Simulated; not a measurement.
Input

```yaml
crystal:
  lattice:
    - [-1.8007863773, 1.8007863773, 1.8007863773]
    - [1.8007863773, -1.8007863773, 1.8007863773]
    - [1.8007863773, 1.8007863773, -1.8007863773]
  atoms:
    - { symbol: Cd, position: [0.0, 0.0, 0.0] }
hamiltonian:
  xc: pbe
  pseudopotentials:
    kind: paw_fr
    paw:
      Cd: "pseudopotentials/Cd.paw"
basis:
  ecutwfc: 420
  fft_grid_basis: typed
kpoints:
  mp_grid: { grid: [12, 12, 12], shift: [0, 0, 0] }
magnetization:
  noncollinear: true
  spin_orbit: true
scf:
  occupations: { method: fermi_dirac, width: 0.1 }
```

and its output:

```
Engine: dft, x86_64-unknown-linux-gnu
Pseudopotentials: kind: paw_fr
Pseudopotential: Cd, paw_fr, valence charge 20, recommended cutoff 420 eV (normal) 
Functional definition: PBE
  parameter kappa = 0.804
  parameter beta = 0.06672455060314922
  exchange = pbe_x(kappa = kappa, mu = beta*pi^2/3)
  correlation = pbe_c(beta = beta)
non-collinear run that drives no moment, with spin-orbit: no starting moment large enough to seed its density (crystal.atoms[].spin), no starting occupations that ask for one, no magnetisation constraint and no magnetic field, so the semilocal B_xc is pinned to zero
Crystal: 1 atoms, lattice volume = 23.359 Å³
Basis set: ecut = 420 eV, 459 PW (Γ)
Bands: 28, of which v1, the nominal top of the filled ones, is band 20 counted from 1 (19 counted from 0)
Symmetry: 48 space group operations + 48 with time reversal
Magnetic group: BNS 229.141 (UNI 1643), of the structure as read, at distance tolerance 2.9e-5 Å
k-points: 72 of 1728
Projection manifold: j_resolved (fully-relativistic pseudo-atomic orbitals)
Non-local potential: Cd, projectors of the file, l = 0: 3, l = 1: 4, l = 2: 4, l = 3: 2
PAW form: soft (Blöchl's): semilocal exchange-correlation on the pseudo side does not see the compensation charge
PAW one-centre angular grid: Cd, 590 points (default); XC on 64 Gauss nodes
Initial density: superposition of atomic densities (chi_scale 0.1, normalization cell)
Initial wavefunctions: pseudopotential atomic-orbital guess
Functional: x = pbe(κ = 0.804, μ = 0.2195149727645171), c = pbe(β = 0.06672455060314922)
SCF iter   1: F=—  HF=-8257.126005 eV  |F-HF|=—  |Δ(HF+E_count)|=         —  Δρ=2.28e-2  dr2=1.62e-1  dr2_m=0.00e0 (ungated)  ethr=3.10e-3  |M|=0.00e0 ∫|m|=0.00e0 μB  |m|>n=0.0e0 m-floor=0.0e0 τ_xc=0.0e0  β_m=0.30  ⟨swp⟩=7.2  Hψ=4859  notcnv=0  defer=24
spin=Noncollinear: Kerker preconditioning applied to the charge; magnetization (m_x, m_y, m_z) channels mix plain (no charge-response kernel on spin).
SCF iter   2: F=—  HF=-8257.105164 eV  |F-HF|=—  |Δ(HF+E_count)|=   2.08e-2  Δρ=1.63e-2  dr2=8.55e-2  dr2_m=0.00e0 (ungated)  ethr=8.08e-4  |M|=0.00e0 ∫|m|=0.00e0 μB  |m|>n=0.0e0 m-floor=0.0e0 τ_xc=0.0e0  β_m=0.65  ⟨swp⟩=1.4  Hψ=1328  notcnv=0  defer=86
SCF iter   3: F=—  HF=-8257.085807 eV  |F-HF|=—  |Δ(HF+E_count)|=   1.94e-2  Δρ=4.63e-3  dr2=4.66e-3  dr2_m=0.00e0 (ungated)  ethr=4.28e-4  |M|=0.00e0 ∫|m|=0.00e0 μB  |m|>n=0.0e0 m-floor=0.0e0 τ_xc=0.0e0  β_m=0.81  ⟨swp⟩=2.1  Hψ=1563  notcnv=0  defer=86
SCF iter   4: F=—  HF=-8257.086452 eV  |F-HF|=—  |Δ(HF+E_count)|=   6.46e-4  Δρ=1.07e-3  dr2=1.64e-4  dr2_m=0.00e0 (ungated)  ethr=2.33e-5  |M|=0.00e0 ∫|m|=0.00e0 μB  |m|>n=0.0e0 m-floor=0.0e0 τ_xc=0.0e0  β_m=0.90  ⟨swp⟩=2.2  Hψ=1676  notcnv=0  defer=142
SCF iter   5: F=—  HF=-8257.086558 eV  |F-HF|=—  |Δ(HF+E_count)|=   1.06e-4  Δρ=1.86e-4  dr2=5.26e-6  dr2_m=0.00e0 (ungated)  ethr=8.19e-7  |M|=0.00e0 ∫|m|=0.00e0 μB  |m|>n=0.0e0 m-floor=0.0e0 τ_xc=0.0e0  β_m=0.95  ⟨swp⟩=2.9  Hψ=1661  notcnv=0  defer=146
SCF iter   6: F=—  HF=-8257.086569 eV  |F-HF|=—  |Δ(HF+E_count)|=   1.08e-5  Δρ=2.90e-5  dr2=1.16e-7  dr2_m=0.00e0 (ungated)  ethr=2.63e-8  |M|=0.00e0 ∫|m|=0.00e0 μB  |m|>n=0.0e0 m-floor=0.0e0 τ_xc=0.0e0  β_m=0.98  ⟨swp⟩=2.7  Hψ=1325  notcnv=0  defer=146
SCF iter   7: F=-8257.086569 eV  HF=-8257.086569 eV  |F-HF|=2.40e-9  |Δ(HF+E_count)|=   1.42e-7  Δρ=9.10e-6  dr2=1.15e-8  dr2_m=0.00e0 (ungated)  ethr=5.00e-10  |M|=0.00e0 ∫|m|=0.00e0 μB  |m|>n=0.0e0 m-floor=0.0e0 τ_xc=0.0e0  ⟨swp⟩=2.0  Hψ=2015  notcnv=0
SCF 1 converged in 7 iterations: F = -8257.086569 eV  dr2 = 1.15e-8
SCF converged after 7 iterations
Magnetization: |M| = 0.0000 μB,  M = (+0.0000, +0.0000, +0.0000) μB
Absolute magnetization: 0.0000 μB (∫|m|)
  site 0: m = (+0.0000, +0.0000, +0.0000) μB, |m| = 0.0000 μB  (R = 1.29 Å)
Free energy (F): -8257.086569 eV
Harris-Foulkes:  -8257.086569 eV  (|F-HF|=2.40e-9)
Internal energy: -8257.072376 eV  (E = F + TS)
E sigma→0 (E₀):  -8257.079473 eV
Entropy (-TS):   -0.014194 eV (-14.194 meV/atom)
Fermi energy:    13.250956 eV
--- Per-component energies (eV) ---
  E_band       = -419.721106
  E_kinetic    = 504.803093
  E_local      = -3047.619490  (includes V_loc(G=0)·N_el)
  E_nonlocal   = 30.290075
  E_hartree    = 1426.309698
  E_xc         = -176.948407
  E_vxc        = -221.906520  (∫ρ·V_xc dr)
  E_paw        = -4083.863605  (= ΣΔE_a)
  E_vpaw       = -537.900877  (= ΣTr[D̂ρ^β])
  E_aug_tail   = 0.000014  (compensation charges beyond the density's cutoff)
  E_ewald      = -2910.043753
  E_smearing   = -0.014194  (= −TS)
  E_closure    = -0.000000  (closes the sum)
  Σ components = -8257.086569   (vs F -8257.086569, Δ=0.00e0)
```

Time and hardware: the run behind this took 5 s of wall time on one thread (processor not recorded). The program was a development build.
